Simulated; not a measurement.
# CO on a two-dimensional sheet of C of the honeycomb type: a line through a two-coordinate scan

Aim: follow the energy of CO on a two-dimensional sheet of C of the honeycomb type (8 atoms of substrate and one adsorbate in a 2 × 2 cell) along one coordinate, height of C9 above the plane of C1, with the other held at tilt of the C9-O10 axis from the surface normal = 30°.

Program: an electronic-structure code. Level of theory: DFT PBE+D3(BJ), scalar-relativistic, plane waves, PAW. These are calculated values, not measurements.

2 further runs of the same task are left out: 2 set aside as unsound or not needed.

### 1 The starting structure

Symmetry: Cm, No. 8, monoclinic system. The conventional cell has a = 8.541 Å, b = 4.931 Å, c = 18.000 Å, α = 90.00°, β = 90.00°, γ = 90.00°. Around C (site symmetry m) lie 3 C at 1.42 Å. Around C (site symmetry 1) lie 4 C at 1.42 to 1.44 Å. C (site symmetry m) is surrounded by 4 C at 1.42 to 1.44 Å and 1 O at 1.50 Å. Around C (site symmetry m) lie 4 C at 1.42 to 1.44 Å. C (site symmetry m) has 1 O at 1.16 Å as nearest neighbours. Around O (site symmetry m) lie 1 C at 1.16 Å.

Structure file:

```cif
data_structure
_symmetry_space_group_name_H-M 'P 1'
_symmetry_Int_Tables_number 1
_cell_length_a 4.9314
_cell_length_b 4.9314
_cell_length_c 18.0000
_cell_angle_alpha 90.000
_cell_angle_beta 90.000
_cell_angle_gamma 120.000
_cell_volume 379.09
loop_
_atom_site_label
_atom_site_type_symbol
_atom_site_fract_x
_atom_site_fract_y
_atom_site_fract_z
_atom_site_occupancy
C1 C 0.16667 0.33333 0.22222 1
C2 C 0.16667 0.83333 0.22222 1
C3 C 0.66667 0.33333 0.22222 1
C4 C 0.66667 0.83333 0.22222 1
C5 C 0.33333 0.16667 0.22222 1
C6 C 0.33333 0.66667 0.22222 1
C7 C 0.83333 0.16667 0.22222 1
C8 C 0.83333 0.66667 0.22222 1
C9 C 0.50000 0.00000 0.23556 1
O1 O 0.56790 0.93210 0.29137 1
```

This is the geometry of the first run shown, built on a cell relaxed beforehand with the same method.

### 2 What is varied

Atoms count from 1 in the order of the input.

CO stands on one site of a rigid substrate while its tilt and height are varied at a fixed bond length.

The axes are (1) tilt of the C9-O10 axis from the surface normal: 7 values from 0 to 90 °; (2) height of C9 above the plane of C1: 6 values from 0.24 to 1.79 Å.

Nothing else is relaxed. Points are written as (first, second).

### 3 The run at (30°, 0.24 Å)

The cell repeats along c, and a dipole correction in the vacuum removes the field between the copies.

The input, input.yaml:

```yaml
crystal:
  lattice:
    - [4.9314011433, 1.0e-10, 0.0]
    - [-2.4657005717, 4.2707186663, 0.0]
    - [0.0, 0.0, 18.0]
  atoms:
    - { symbol: C, position: [0.1666666667, 0.3333333333, 0.2222222222] }
    - { symbol: C, position: [0.1666666667, 0.8333333333, 0.2222222222] }
    - { symbol: C, position: [0.6666666667, 0.3333333333, 0.2222222222] }
    - { symbol: C, position: [0.6666666667, 0.8333333333, 0.2222222222] }
    - { symbol: C, position: [0.3333333333, 0.1666666667, 0.2222222222] }
    - { symbol: C, position: [0.3333333333, 0.6666666667, 0.2222222222] }
    - { symbol: C, position: [0.8333333333, 0.1666666667, 0.2222222222] }
    - { symbol: C, position: [0.8333333333, 0.6666666667, 0.2222222222] }
    - { symbol: C, position: [0.5, 0.0, 0.2355555556] }
    - { symbol: O, position: [0.5679042622, -0.0679042622, 0.2913660816] }
basis:
  ecutwfc: 420
kpoints:
  mp_grid: { grid: [6, 6, 1] }
hamiltonian:
  xc: pbe
  pseudopotentials: { kind: paw, paw: { folder: soft_1 } }
  dispersion: d3bj
scf:
  occupations: { method: gaussian, width: 0.1 }
output:
  forces: true
  eigenvalues: true
efield:
  axis: 3
  dipole_correction: true
  ramp_width: 0.04
```

Started as:

```sh
dft run input.yaml --threads 1 --pin off --max-ram 3072MiB --backend cpu --events-out ev --progress --plain --runs-dir out
```

The program printed (excerpt; [...] marks lines left out):

```text
Warning: RAYON_NUM_THREADS=1 ignored (pool sized by the plan → 1); use --threads N
[...]
Pseudopotentials: kind: paw
Pseudopotential: C, paw, valence charge 4, recommended cutoff 420 eV (normal), <dir>
Pseudopotential: O, paw, valence charge 6, recommended cutoff 420 eV (normal), <dir>
Functional definition: PBE
[...]
Crystal: 10 atoms, lattice volume = 379.091 Å³
Basis set: ecut = 420 eV, 7375 PW (Γ), exchange–correlation on 72×72×250 points (8 copies of the dense FFT grid, shifted against one another)
Bands: 31, of which v1, the nominal top of the filled ones, is band 21 counted from 1 (20 counted from 0)
Symmetry: 2 space group operations
Space group: Cm (ITA 8), of the structure as read, at distance tolerance 7.2e-5 Å
k-points: 13 of 36 (time reversal used)
[...]
SCF iter   1: F=—  HF=-2803.595881 eV  |F-HF|=—  |Δ(HF+E_count)|=         —  Δρ=5.84e-2  dr2=1.14e1  ethr=3.10e-3  p=-0.000 e·Å  D=-4.29e-8 V/Å  ΔV_dip=0.00 eV  dr2_dipole=1.81e-2  V_vac-E_F(+/−)=6.66/6.66 eV  ⟨swp⟩=9.9  Hψ=2752  notcnv=0  defer=5
[...]
SCF iter  10: F=-2799.375032 eV  HF=-2799.375032 eV  |F-HF|=8.28e-8  |Δ(HF+E_count)|=   4.50e-7  Δρ=1.64e-6  dr2=1.24e-8  ethr=2.38e-10  p=-0.048 e·Å  D=-2.31e-2 V/Å  ΔV_dip=0.42 eV  dr2_dipole=4.44e-10  V_vac-E_F(+/−)=3.20/2.79 eV  ⟨swp⟩=19.0  Hψ=3203  notcnv=0
[...]
SCF converged after 10 iterations
Free energy (F): -2799.375032 eV
[...]
E sigma→0 (E₀):  -2799.367882 eV
Entropy (-TS):   -0.014300 eV (-1.430 meV/atom)
Fermi energy:    -0.251156 eV
Dipole field:    D = -0.023036 V/Å  (p = -0.048259 e·Å, saw-weighted, corrected)
Work function:   Φ+ = 3.2013 eV   Φ− = 2.7866 eV
Levels:          The Fermi level and band energies are counted from a zero that moves with the ramp; work functions are not
[...]
--- Forces (eV/Å), atoms counted from 1 ---
  atom   1  C     -0.62350199     0.35997904     0.24757262
  atom   2  C     -3.80175655    -2.64625374    -3.18827703
  atom   3  C      0.39084469     4.61554462    -3.18827703
  atom   4  C      9.81849391    -5.66871010    -3.17690553
  atom   5  C     -3.73774444     2.15798776    -1.95846782
  atom   6  C     -3.12497095   -10.25152816    -6.66957049
  atom   7  C      7.31559834     7.83206831    -6.66957049
  atom   8  C     -1.24056214     0.71623889     0.47179699
[...]
--- Band table (eV; the first three rows and the last of 13) ---
[...]
```

Run time: 4.3 s. Hardware: 1 thread of AMD EPYC 9R45 (Zen 5), shared host; peak memory 0.52 GiB.

Read from this run: work function 3.20 eV (top face), 2.79 eV (bottom face); dipole along +c -0.048 e·Å per cell.

### 4 The run at (30°, 0.46 Å)

Changes to input.yaml since step 3:

```diff
@@ -14,4 +14,4 @@
     - { symbol: C, position: [0.8333333333, 0.6666666667, 0.2222222222] }
-    - { symbol: C, position: [0.5, 0.0, 0.2355555556] }
-    - { symbol: O, position: [0.5679042622, -0.0679042622, 0.2913660816] }
+    - { symbol: C, position: [0.5, 0.0, 0.2477777778] }
+    - { symbol: O, position: [0.5679042622, -0.0679042622, 0.3035883038] }
 basis:
```

Started as:

```sh
dft run input.yaml --threads 1 --pin off --max-ram 3072MiB --backend cpu --events-out ev --progress --plain --runs-dir out
```

The program printed (excerpt; [...] marks lines left out):

```text
[...]
SCF converged after 10 iterations
Free energy (F): -2804.874868 eV
[...]
E sigma→0 (E₀):  -2804.869110 eV
Entropy (-TS):   -0.011516 eV (-1.152 meV/atom)
Fermi energy:    -1.140241 eV
Dipole field:    D = -0.051478 V/Å  (p = -0.107846 e·Å, saw-weighted, corrected)
Work function:   Φ+ = 4.3936 eV   Φ− = 3.4669 eV
Levels:          The Fermi level and band energies are counted from a zero that moves with the ramp; work functions are not
[...]
--- Forces (eV/Å), atoms counted from 1 ---
  atom   1  C     -0.59164418     0.34158593     1.18866073
  atom   2  C     -2.23983081    -1.68921937    -3.75208292
  atom   3  C      0.34299148     2.78436007    -3.75208292
  atom   4  C      7.36437119    -4.25182169    -4.98504086
  atom   5  C     -2.45261919     1.41602035    -2.34845173
  atom   6  C     -2.17995835    -6.32458099    -6.44726832
  atom   7  C      4.38726863     5.05018981    -6.44726832
  atom   8  C     -1.51446179     0.87437492     0.96452172
[...]
--- Band table (eV; the first three rows and the last of 13) ---
[...]
```

It took 4.3 s on 1 thread of AMD EPYC 9R45 (Zen 5), shared host; peak memory 0.53 GiB.

This gives work function 4.39 eV (top face), 3.47 eV (bottom face); dipole along +c -0.108 e·Å per cell.

### 5 Grid point (30°, 0.68 Å)

Changes to input.yaml since step 4:

```diff
@@ -14,4 +14,4 @@
     - { symbol: C, position: [0.8333333333, 0.6666666667, 0.2222222222] }
-    - { symbol: C, position: [0.5, 0.0, 0.2477777778] }
-    - { symbol: O, position: [0.5679042622, -0.0679042622, 0.3035883038] }
+    - { symbol: C, position: [0.5, 0.0, 0.26] }
+    - { symbol: O, position: [0.5679042622, -0.0679042622, 0.315810526] }
 basis:
```

Started as:

```sh
dft run input.yaml --threads 1 --pin off --max-ram 3072MiB --backend cpu --events-out ev --progress --plain --runs-dir out
```

The program printed (excerpt; [...] marks lines left out):

```text
Warning: RAYON_NUM_THREADS=1 ignored (pool sized by the plan → 1); use --threads N
[...]
[... 4 set-up lines as earlier in the session ...]
[...]
Crystal: 10 atoms, lattice volume = 379.091 Å³
Basis set: ecut = 420 eV, 7375 PW (Γ), exchange–correlation on 72×72×250 points (8 copies of the dense FFT grid, shifted against one another)
Bands: 31, of which v1, the nominal top of the filled ones, is band 21 counted from 1 (20 counted from 0)
[... 2 set-up lines as earlier in the session ...]
k-points: 13 of 36 (time reversal used)
[...]
SCF converged after 9 iterations
Free energy (F): -2810.287794 eV
[...]
E sigma→0 (E₀):  -2810.283668 eV
Entropy (-TS):   -0.008253 eV (-0.825 meV/atom)
Fermi energy:    -1.420081 eV
Dipole field:    D = -0.083391 V/Å  (p = -0.174702 e·Å, saw-weighted, corrected)
Work function:   Φ+ = 4.9810 eV   Φ− = 3.4800 eV
Levels:          The Fermi level and band energies are counted from a zero that moves with the ramp; work functions are not
[...]
--- Forces (eV/Å), atoms counted from 1 ---
  atom   1  C     -0.74177740     0.42826538     1.49537533
  atom   2  C     -1.57907554    -0.92716564    -3.27314740
  atom   3  C      0.01341122     1.83110235    -3.27314740
  atom   4  C      4.71332534    -2.72123965    -5.61120061
  atom   5  C     -1.57707605     0.91052528    -2.28246681
  atom   6  C     -1.04623280    -3.93506634    -5.52941272
  atom   7  C      2.88475101     2.87359735    -5.52941272
  atom   8  C     -1.19589009     0.69044747     1.29105629
[...]
--- Band table (eV; the first three rows and the last of 13) ---
[...]
```

It took 4 s on 1 thread of AMD EPYC 9R45 (Zen 5), shared host; peak memory 0.53 GiB.

Read from this run: work function 4.98 eV (top face), 3.48 eV (bottom face); dipole along +c -0.175 e·Å per cell.

### 6 Grid point (30°, 0.94 Å)

Changes to input.yaml since step 5:

```diff
@@ -14,4 +14,4 @@
     - { symbol: C, position: [0.8333333333, 0.6666666667, 0.2222222222] }
-    - { symbol: C, position: [0.5, 0.0, 0.26] }
-    - { symbol: O, position: [0.5679042622, -0.0679042622, 0.315810526] }
+    - { symbol: C, position: [0.5, 0.0, 0.2744444444] }
+    - { symbol: O, position: [0.5679042622, -0.0679042622, 0.3302549705] }
 basis:
```

Started as:

```sh
dft run input.yaml --threads 1 --pin off --max-ram 3072MiB --backend cpu --events-out ev --progress --plain --runs-dir out
```

The program printed (excerpt; [...] marks lines left out):

```text
[...]
SCF converged after 9 iterations
Free energy (F): -2815.295864 eV
[...]
E sigma→0 (E₀):  -2815.292138 eV
Entropy (-TS):   -0.007451 eV (-0.745 meV/atom)
Fermi energy:    -1.581732 eV
Dipole field:    D = -0.100258 V/Å  (p = -0.210040 e·Å, saw-weighted, corrected)
Work function:   Φ+ = 5.2831 eV   Φ− = 3.4784 eV
Levels:          The Fermi level and band energies are counted from a zero that moves with the ramp; work functions are not
[...]
--- Forces (eV/Å), atoms counted from 1 ---
  atom   1  C     -0.35622175     0.20566473     1.18271357
  atom   2  C     -1.08019880    -0.74091375    -2.12173571
  atom   3  C      0.10155072     1.30593648    -2.12173571
  atom   4  C      2.19994187    -1.27013703    -4.65753158
  atom   5  C     -1.33692334     0.77187305    -1.61584128
  atom   6  C     -0.22776999    -1.94287357    -3.71128397
  atom   7  C      1.56869287     1.16869139    -3.71128397
  atom   8  C     -0.60956385     0.35193185     1.15574288
[...]
--- Band table (eV; the first three rows and the last of 13) ---
[...]
```

Wall time 4.1 s (1 thread of AMD EPYC 9R45 (Zen 5), shared host); peak memory 0.53 GiB.

This gives work function 5.28 eV (top face), 3.48 eV (bottom face); dipole along +c -0.210 e·Å per cell.

(Continued in part 2 of 2.)
